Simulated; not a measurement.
Structure: HfSiO4 on the sites of monoclinic HfO2 (relaxed group P-1), at its r2SCAN minimum. The symmetry is P-1 (No. 2, triclinic); conventional cell a = 4.653 Å, b = 5.254 Å, c = 5.384 Å, α = 103.1°, β = 100.8°, γ = 94.6°, 10.40 Å³ an atom. Hf is surrounded by 7 O at 2.08–2.28 Å; Si is surrounded by 5 O at 1.66–1.79 Å; O is surrounded by 1 Si at 1.74 Å and 2 Hf at 2.09–2.12 Å; O is surrounded by 1 Si at 1.66 Å and 2 Hf at 2.08–2.25 Å; O is surrounded by 1 Si at 1.68 Å and 2 Hf at 2.09–2.28 Å; O is surrounded by 2 Si at 1.72–1.79 Å and 1 Hf at 2.13 Å.

```
Hf Si O
1.0
     5.24680    0.20531   -0.16812
     0.20824    4.61929    0.51450
    -1.07449    0.48376    5.25296
Hf Si O
2 2 8
Direct
  0.30449 0.45094 0.70862
  0.69551 0.54906 0.29138
  0.81481 0.92354 0.80869
  0.18519 0.07646 0.19131
  0.57740 0.70377 0.88143
  0.62071 0.22414 0.62478
  0.42260 0.29623 0.11857
  0.37929 0.77586 0.37522
  0.06306 0.30024 0.35836
  0.89368 0.89732 0.14094
  0.93694 0.69976 0.64164
  0.10632 0.10268 0.85906
```

3 runs of a PAW code on this cell differ in the functional (and in the settings that go with it). Levels are in eV from each run's valence top; v1 is the last filled band, c1 the first empty one.

Run A, mean stress 0.0 GPa (compression positive):
```tsv
point	v2	v1	c1	c2
Γ	-0.23	0.00	5.50	5.84
X	-0.35	-0.23	5.84	5.91
Y	-0.32	-0.14	5.66	5.89
```

Run B, mean stress -0.4 GPa (compression positive):
```tsv
point	v2	v1	c1	c2
Γ	-0.24	0.00	6.71	7.10
X	-0.38	-0.24	7.07	7.15
Y	-0.34	-0.15	6.91	7.13
```

Run C, mean stress -0.4 GPa (compression positive):
```tsv
point	v2	v1	c1	c2
Γ	-0.24	0.00	7.46	7.87
X	-0.39	-0.25	7.85	7.93
Y	-0.35	-0.15	7.68	7.90
```

**Question.** Match the runs to r2SCAN, HSE06, PBE0.

**Answer.** A is r2SCAN, B is HSE06, C is PBE0. In order of the gap: r2SCAN 5.19, HSE06 6.38, PBE0 7.15 eV. The stress vanishes for r2SCAN, which relaxed the cell.

All values are calculated for a non-magnetic cell, which may be hypothetical.

No spin-orbit coupling is included; it can move band edges with weight on the heavy atoms by tenths of an eV.

The stress of a hybrid is loosely converged in these runs.

The meshes of the hybrids are coarse, so their gaps aren't converged to the digits shown.

Wall time of the runs with 12 atoms in the input: PBE band structure, 21 s; r2SCAN single point, 25 s; r2SCAN relaxation, 26 s; PBE0 single point, 89 s; HSE06 single point, 1.8 min; PBE relaxation, 2.3 min. They ran on one NVIDIA H100 GPU, with 2 threads of AMD EPYC 7R13 (Zen 3). Each time covers all that its run computed. The hosts were shared, so the times are rough. The program was a development build.
